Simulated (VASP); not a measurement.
# Si (Fm-3m) in VASP: further runs

Runs on Si. Level: r2SCAN. Tasks: relaxation of cell and atoms.

Program: VASP 6.6.1. These are calculated values, not measurements. Logs are shortened: lines on timing, memory, paths and dates and some standing lists are left out, and cuts for length are marked.

**1. Starting point**

It takes space group Fm-3m (No. 225, cubic). Conventional cell: a = 3.822 Å, b = 3.822 Å, c = 3.822 Å, α = 90.00°, β = 90.00°, γ = 90.00°. Around Si (site symmetry m-3m) lie 12 Si at 2.70 Å.

The cell was built by a generator and needn't be a form met in nature.

**2. Relaxation of cell and atoms, r2SCAN**

File INCAR:

```
  PREC = Accurate
  ENCUT = 600
  EDIFF = 1E-6
  ISMEAR = 1
  SIGMA = 0.1
  LREAL = False
  LASPH = True
  NELM = 80
  ALGO = Normal
  ISIF = 3
  LWAVE = False
  LCHARG = False
  METAGGA = R2SCAN
  LMIXTAU = True
  IBRION = 2
  NSW = 90
  EDIFFG = -0.01
```

File KPOINTS:

```
Automatic mesh
0
Gamma
  16 16 16
```

File POSCAR:

```
Si
1.0
    0.0000000000      1.9108305400      1.9108305400
    1.9108305400      0.0000000000      1.9108305400
    1.9108305400      1.9108305400      0.0000000000
Si
1
Direct
    0.0000000000      0.0000000000      0.0000000000
```

Potentials or basis: VASP PAW PBE potentials, release 64 (Si).

Launch:

```
$ cat potpaw_PBE.64/Si/POTCAR > POTCAR
$ mpirun -np 1 vasp_std > vasp.out
```

OUTCAR:

```text
PREC = Accurate
   ENCUT = 600
   EDIFF = 1E-6
   ISMEAR = 1
   LREAL = False
   LASPH = True
   NELM = 80
   ISIF = 3
   METAGGA = R2SCAN
   IBRION = 2
   NSW = 90
   EDIFFG = -0.01

 ion  position               nearest neighbor table
   1  0.000  0.000  0.000-

  LATTYP: Found a face centered cubic cell.
 ALAT       =     3.8216610800

  Lattice vectors:

 A1 = (   0.0000000000,   1.9108305400,   1.9108305400)
 A2 = (   1.9108305400,   0.0000000000,   1.9108305400)
 A3 = (   1.9108305400,   1.9108305400,   0.0000000000)

Analysis of symmetry for initial positions (statically):
=====================================================================
 Subroutine PRICEL returns:
 Original cell was already a primitive cell.

 Routine SETGRP: Setting up the symmetry group for a
 face centered cubic supercell.

 Subroutine GETGRP returns: Found 48 space group operations
 (whereof 48 operations were pure point group operations)
 out of a pool of 48 trial point group operations.

The static configuration has the point symmetry O_h .

Analysis of symmetry for dynamics (positions and initial velocities):
=====================================================================
 Subroutine PRICEL returns:
 Original cell was already a primitive cell.

 Routine SETGRP: Setting up the symmetry group for a
 face centered cubic supercell.

 Subroutine GETGRP returns: Found 48 space group operations
 (whereof 48 operations were pure point group operations)
 out of a pool of 48 trial point group operations.

The dynamic configuration has the point symmetry O_h .

 Subroutine INISYM returns: Found 48 space group operations
 (whereof 48 operations are pure point group operations),
 and found     1 'primitive' translations

----------------------------------------------------------------------------------------

                                     Primitive cell

  volume of cell :      13.9539

  direct lattice vectors                    reciprocal lattice vectors
     0.000000000  1.910830540  1.910830540    -0.261666322  0.261666322  0.261666322
     1.910830540  0.000000000  1.910830540     0.261666322 -0.261666322  0.261666322
     1.910830540  1.910830540  0.000000000     0.261666322  0.261666322 -0.261666322

  length of vectors
     2.702322465  2.702322465  2.702322465     0.453219365  0.453219365  0.453219365

  position of ions in fractional coordinates (direct lattice)
     0.000000000  0.000000000  0.000000000

  ion indices of the primitive-cell ions
   primitive index   ion index
                 1           1

----------------------------------------------------------------------------------------

 KPOINTS: Automatic mesh

Automatic generation of k-mesh.
 Grid dimensions read from file:
 generate k-points for:   16   16   16

 Generating k-lattice:

  Cartesian coordinates                     Fractional coordinates (reciprocal lattice)
    -0.016354145  0.016354145  0.016354145     0.062500000  0.000000000  0.000000000
     0.016354145 -0.016354145  0.016354145     0.000000000  0.062500000  0.000000000
     0.016354145  0.016354145 -0.016354145     0.000000000  0.000000000  0.062500000

  Length of vectors
     0.028326210  0.028326210  0.028326210

  Shift w.r.t. Gamma in fractional coordinates (k-lattice)
     0.000000000  0.000000000  0.000000000

 Subroutine IBZKPT returns following result:
 ===========================================

 Found    145 irreducible k-points:

 Following reciprocal coordinates:
            Coordinates               Weight
  0.000000  0.000000  0.000000      1.000000
  0.062500  0.000000  0.000000      8.000000
  0.125000  0.000000  0.000000      8.000000
  0.187500  0.000000  0.000000      8.000000
  0.250000  0.000000  0.000000      8.000000
  0.312500  0.000000  0.000000      8.000000
[... 16 lines left out ...]
 -0.125000  0.062500  0.000000     24.000000
 -0.062500  0.062500  0.000000     12.000000
 [... further k-points ...]
   k-points           NKPTS =    145   k-points in BZ     NKDIM =    145   number of bands    NBANDS=      6
   number of dos      NEDOS =    301   number of ions     NIONS =      1
   total plane-waves  NPLWV =  13824
   dimension x,y,z NGX =    24 NGY =   24 NGZ =   24
   dimension x,y,z NGXF=    48 NGYF=   48 NGZF=   48
   ions per type =               1
   NGX,Y,Z   is equivalent  to a cutoff of  14.76, 14.76, 14.76 a.u.
   NGXF,Y,Z  is equivalent  to a cutoff of  29.53, 29.53, 29.53 a.u.
 SYSTEM =  unknown system
   PREC   = accura    normal or accurate (medium, high low for compatibility)
   ISTART =      0    job   : 0-new  1-cont  2-samecut
   ICHARG =      2    charge: 1-file 2-atom 10-const
   ISPIN  =      1    spin polarized calculation?
   LNONCOLLINEAR =      F non collinear calculations
   LSORBIT =      F    spin-orbit coupling
   LASPH  =      T    aspherical Exc in radial PAW
   ENCUT  =  600.0 eV  44.10 Ry    6.64 a.u.   5.40  5.40  5.40*2*pi/ulx,y,z
   NELM   =     80;   NELMIN=  2; NELMDL= -5     # of ELM steps
   EDIFF  = 0.1E-05   stopping-criterion for ELM
   LREAL  =      F    real-space projection
   EDIFFG = -.1E-01   stopping-criterion for IOM
   NSW    =     90    number of steps for IOM
   IBRION =      2    ionic relax: 0-MD 1-quasi-New 2-CG
   NFREE  =      1    steps in history (QN), initial steepest desc. (CG)
   ISIF   =      3    stress and relaxation
   ISYM   =      2    0-nonsym 1-usesym 2-fastsym
   POTIM  = 0.5000    time-step for ionic-motion
   TEBEG  =    0.0;   TEEND  =   0.0 temperature during run
   PSTRESS=    0.0 pullay stress
   NELECT =       4.0000    total number of electrons
   NUPDOWN=      -1.0000    fix difference up-down
   EMIN   =  10.00;   EMAX   =-10.00  energy-range for DOS
   EFERMI =   0.00;   METHOD = LEGACY
   ISMEAR =     1;   SIGMA  =   0.10  broadening in eV -4-tet -1-fermi 0-gaus
   EFERMI_NEDOS =   21; number of points for ismear=-14 and -15
   IALGO  =     38    algorithm
   IMIX   =      4    mixing-type and parameters
     AMIX     =   0.40;   BMIX     =  1.00
     AMIX_MAG =   1.60;   BMIX_MAG =  1.00
  volume/ion in A,a.u.               =      13.95        94.17
  Fermi-wavevector in a.u.,A,eV,Ry     =   1.079434  2.039834 15.853198  1.165177
  Thomas-Fermi vector in A             =   2.215399
   LORBIT       =      0    0 simple, 1 ext, 2 COOP (PROOUT), +10 PAW based schemes
   METAGGA = R2SCAN    functional components
   LHFCALC =     F    Hartree Fock is set to
   AEXX    =    0.0000 exact exchange contribution
   IVDW    =     0    specifies the selected vdW correction
   LEPSILON=     F    determine dielectric tensor
   LRPA    =     F    only Hartree local field effects (RPA)
 conjugate gradient relaxation of ions
 non-spin polarized calculation
 Methfessel and Paxton  Order N= 1 SIGMA  =   0.10
  energy-cutoff  :      600.00
  volume of cell :       13.95
 maximum number of plane-waves:       483
 NGX is ok and might be reduce to    24
   NGX = 11   NGY = 11   NGZ = 11

--------------------------------------- Ionic step        1  -------------------------------------------

 number of electron       4.0000000 magnetization

 Free energy of the ion-electron system (eV)
  ---------------------------------------------------
  ext. energy  EPLUGINS =         0.00000000
  ---------------------------------------------------
  free energy    TOTEN  =        -8.02547433 eV

  energy without entropy =       -8.02567801  energy(sigma->0) =       -8.02554223

------------------------ aborting loop because EDIFF is reached ----------------------------------------

  FORCE on cell =-STRESS in cart. coord.  units (eV):
  Direction    XX          YY          ZZ          XY          YZ          ZX
  --------------------------------------------------------------------------------------
  -------------------------------------------------------------------------------------
  Total       -0.0675186     -0.0675186     -0.0675186     -0.0000000     -0.0000000     -0.0000000
  in kB       -7.7524246     -7.7524246     -7.7524246     -0.0000000     -0.0000000     -0.0000000
  external PRESSURE =      -7.7524246 kB  Pullay stress =       0.0000000 kB
[... 55 lines left out ...]
  energy  without entropy=       -8.0259730027  energy(sigma->0) =       -8.02582429

--------------------------------------- Ionic step        3  -------------------------------------------

 number of electron       4.0000000 magnetization

 Free energy of the ion-electron system (eV)
  ---------------------------------------------------
  ext. energy  EPLUGINS =         0.00000000
  ---------------------------------------------------
  free energy    TOTEN  =        -8.02575673 eV

  energy without entropy =       -8.02597681  energy(sigma->0) =       -8.02583009

 E-fermi :  10.8124     XC(G=0): -12.1790

 val. band max:       10.7956045951   @ k =   0.5000   0.3750   0.0000
 cond. band min:      10.8305931080   @ k =  -0.2500   0.1250   0.0000
 fundamental gap:      0.0349885128
 Fermi energy:        10.8124257069

 k-point     1 :       0.0000    0.0000    0.0000
  band No.  band energies     occupation
      1      -5.0030      2.00000
      2      23.3851      0.00000
      3      23.3851      0.00000
      4      23.3851      0.00000
      5      23.6295      0.00000
      6      23.6295      0.00000

 k-point     2 :       0.0625    0.0000    0.0000
  band No.  band energies     occupation
      1      -4.8783      2.00000
      2      20.9051      0.00000
      3      22.4819      0.00000
      4      22.4819      0.00000
      5      24.6936      0.00000
      6      24.6936      0.00000
[... 190 lines left out ...]
 k-point    24 :      -0.0625    0.0625    0.0000
  band No.  band energies     occupation
      1      -4.6706      2.00000
      2      19.7970      0.00000
      3      20.2099      0.00000
      4      23.4895      0.00000
      5      23.9517      0.00000
      6      25.4777      0.00000

 [... further k-points ...]
[... 5 lines left out ...]
  --------------------------------------------------------------------------------------
  -------------------------------------------------------------------------------------
  Total       -0.0099063     -0.0099063     -0.0099063      0.0000000      0.0000000      0.0000000
  in kB       -1.1469274     -1.1469274     -1.1469274      0.0000000      0.0000000      0.0000000
  external PRESSURE =      -1.1469274 kB  Pullay stress =       0.0000000 kB
[... 16 lines left out ...]
  FREE ENERGIE OF THE ION-ELECTRON SYSTEM (eV)
  ---------------------------------------------------
  free  energy   TOTEN  =        -8.0257567339 eV

  energy  without entropy=       -8.0259768120  energy(sigma->0) =       -8.02583009

 reached required accuracy - stopping structural energy minimisation
```

Wall time 74 s (1 thread of Intel Xeon Platinum 8488C (Sapphire Rapids), shared host); peak memory 0.14 GiB.

Results:

| Item | Value |
| --- | --- |
| Free energy | -8.0258 eV |
| Relaxed volume | 13.84 Å³/atom |
| Relaxed cell | a = 2.695 Å, b = 2.695 Å, c = 2.695 Å, α = 60.00°, β = 60.00°, γ = 60.00° |
| Space group after relaxing (to 0.05 Å) | Fm-3m (No. 225) |
| Energy gained by relaxing | 0.3 meV/atom |
| Ionic steps | 3 |
| Pressure after relaxing | -0.1 GPa |
| Band gap on the k mesh | none (metal or under the smearing width) |

The path:
```tsv
step	energy change (eV)	largest force (eV/Å)	pressure (GPa)	volume (Å³)
1	0.0000	0.0000	-0.78	13.95
2	-0.0003	0.0000	0.14	13.82
3	-0.0003	0.0000	-0.11	13.84
```

Final structure:
```yaml
crystal:
  lattice:
    - [0.00000, 1.90554, 1.90554]
    - [1.90554, 0.00000, 1.90554]
    - [1.90554, 1.90554, 0.00000]
  atoms:
    - { symbol: Si, position: [0.00000, 0.00000, 0.00000] }
```

Levels at points of the mesh, in eV from the Fermi level:
```csv
k point,band 1,band 2,band 3,band 4,band 5
"(0.00, 0.00, 0.00)",-15.82,12.57,12.57,12.57,12.82
"(0.50, 0.00, 0.00)",-8.15,-7.79,9.66,9.66,11.59
"(0.50, 0.50, 0.00)",-6.03,-4.69,3.54,3.54,4.46
```

Caveat: the PAW data sets were made with another functional, which shifts forces and pressure a little.

**3. Relaxation of cell and atoms, r2SCAN**

This run uses another cell than the first one, of 13.84 Å³/atom, 0.992 times its volume.

Edit INCAR of step 2 so:

```diff
@@ -2,3 +2,3 @@
   ENCUT = 600
-  EDIFF = 1E-6
+  EDIFF = 1E-7
   ISMEAR = 1
@@ -16,2 +16,2 @@
   NSW = 90
-  EDIFFG = -0.01
+  EDIFFG = -0.005
```

KPOINTS is that of step 2.

File POSCAR:

```
Si                                      
1.0
    0.0000000000      1.9055396440      1.9055396440
    1.9055396440     -0.0000000000      1.9055396440
    1.9055396440      1.9055396440     -0.0000000000
  Si            
     1
Direct
     0.0000000000000000    0.0000000000000000    0.0000000000000000
```

Potentials or basis: VASP PAW PBE potentials, release 64 (Si).

Launch:

```
$ cat potpaw_PBE.64/Si/POTCAR > POTCAR
$ mpirun -np 1 vasp_std > vasp.out
```

Run time: 50 s. Hardware: 1 thread of Intel Xeon Platinum 8488C (Sapphire Rapids), shared host; peak memory 0.14 GiB.

Results (log left out):

```yaml
Free_energy: -8.0258 eV
Pressure_after_relaxing: 0.0 GPa
Band_gap_on_the_k_mesh: none (metal or under the smearing width)
```

Final structure:
```
Si
1.0
     0.00000    1.90554    1.90554
     1.90554    0.00000    1.90554
     1.90554    1.90554    0.00000
Si
1
Direct
  0.00000 0.00000 0.00000
```

Levels at points of the mesh, in eV from the Fermi level:
```
           k point  band 1  band 2  band 3  band 4  band 5
(0.00, 0.00, 0.00)  -15.82   12.57   12.57   12.57   12.82
(0.50, 0.00, 0.00)   -8.15   -7.79    9.66    9.66   11.59
(0.50, 0.50, 0.00)   -6.03   -4.69    3.54    3.54    4.46
```

Caveat: the relaxation stopped at its first step, so nothing moved; the PAW data sets were made with another functional, which shifts forces and pressure a little.
